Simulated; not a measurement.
GeF2, SnF2, PbF2: one prototype (2H monolayer), with Ge, Sn, Pb on the same site. Each was relaxed with r2SCAN in a PAW code, and the gaps are read on those cells (d direct, i indirect). Computed values alone, no measurements; non-magnetic cells, some hypothetical.

Q: Order them by the HSE06 gap, smallest first (an overlap counts as negative).
A. GeF2
B. PbF2
C. SnF2

A: C (3.15 eV), A (3.85 eV), B (4.63 eV).

Q: And by the lattice length a, shortest first.
A. GeF2
B. SnF2
C. PbF2

A: A (3.332 Å), B (3.599 Å), C (3.698 Å).

Spin-orbit coupling is left out; in compounds of Pb, Bi, Tl or Hg it can lower a gap by up to about 1 eV, split its edges or invert the bands.

The meshes of the hybrids are coarse, so their gaps aren't converged to the digits shown.

Timing: 15 timed runs behind this took 5.6 s to 2 min of wall time each (median 25 s), on 2 threads of AMD EPYC 7R13 (Zen 3), plus one NVIDIA H100 GPU for 9 of the runs. Shared hosts; development build.
